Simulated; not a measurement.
All numbers below come from an electronic-structure code, DFT PBE, scalar-relativistic, plane waves, PAW. Settings: cutoff 420 eV, Γ-centred meshes spaced at most about 0.3 Å⁻¹ (2π included), Gaussian smearing. No spin polarisation in the final relaxations.

All energies are static (0 K, no zero-point motion). All come from trial cells, and lower structures may exist.

Problem. These unrelaxed guesses for Al3BAs4 are each relaxed within their symmetry. Order them by the energy at which they end, lowest first.
1.

```
CELL_PARAMETERS angstrom
-2.65699 2.65699 5.31397
2.65699 -2.65699 5.31397
2.65699 2.65699 -5.31397
ATOMIC_POSITIONS crystal
Al 0.00000 0.00000 0.00000
Al 0.25000 0.75000 0.50000
Al 0.75000 0.25000 0.50000
B 0.50000 0.50000 0.00000
As 0.62500 0.62500 0.50000
As 0.12500 0.12500 0.50000
As 0.87500 0.37500 0.00000
As 0.37500 0.87500 0.00000
```

2.

```
CELL_PARAMETERS angstrom
3.75755 0.00000 0.00000
0.00000 3.75755 0.00000
0.00000 0.00000 10.62795
ATOMIC_POSITIONS crystal
Al 0.00000 0.00000 0.00000
Al 0.50000 0.50000 0.25000
Al 0.50000 0.50000 0.75000
B 0.00000 0.00000 0.50000
As 0.50000 0.00000 0.37500
As 0.00000 0.50000 0.62500
As 0.50000 0.00000 0.87500
As 0.00000 0.50000 0.12500
```

3.

```
CELL_PARAMETERS angstrom
3.75755 0.00000 0.00000
0.00000 7.51509 0.00000
0.00000 0.00000 5.31397
ATOMIC_POSITIONS crystal
Al 0.00000 0.00000 0.00000
Al 0.50000 0.75000 0.50000
Al 0.50000 0.25000 0.50000
B 0.00000 0.50000 0.00000
As 0.00000 0.25000 0.25000
As 0.00000 0.75000 0.25000
As 0.50000 0.00000 0.75000
As 0.50000 0.50000 0.75000
```

4.

```
CELL_PARAMETERS angstrom
5.31397 0.00000 0.00000
0.00000 5.31397 0.00000
0.00000 0.00000 5.31397
ATOMIC_POSITIONS crystal
Al 0.00000 0.00000 0.50000
Al 0.00000 0.50000 0.00000
Al 0.50000 0.00000 0.00000
B 0.50000 0.50000 0.50000
As 0.75000 0.75000 0.75000
As 0.75000 0.25000 0.25000
As 0.25000 0.75000 0.25000
As 0.25000 0.25000 0.75000
```

Solution. 1 (ends in I-42m, 0 meV/atom), 3 (ends in Pmm2, 27 meV/atom), 4 (ends in P-43m, 41 meV/atom), 2 (ends in P-4m2, 58 meV/atom).

Cells relaxed within their symmetry can be saddle points. Some types were kept out of the candidates beforehand, so the set may lack a known form.

Cost: 4 of the runs behind this (PBE cell relaxation; inputs of 8 atoms) took 82 s to 5.1 min of wall time each, on one thread of Arm Neoverse V1. Launch command: `dft run input.yaml --threads 1 --pin off --max-ram 2560MiB --backend cpu --events-out ev --progress --plain --runs-dir out`. The hosts were shared, and the program was a development build.
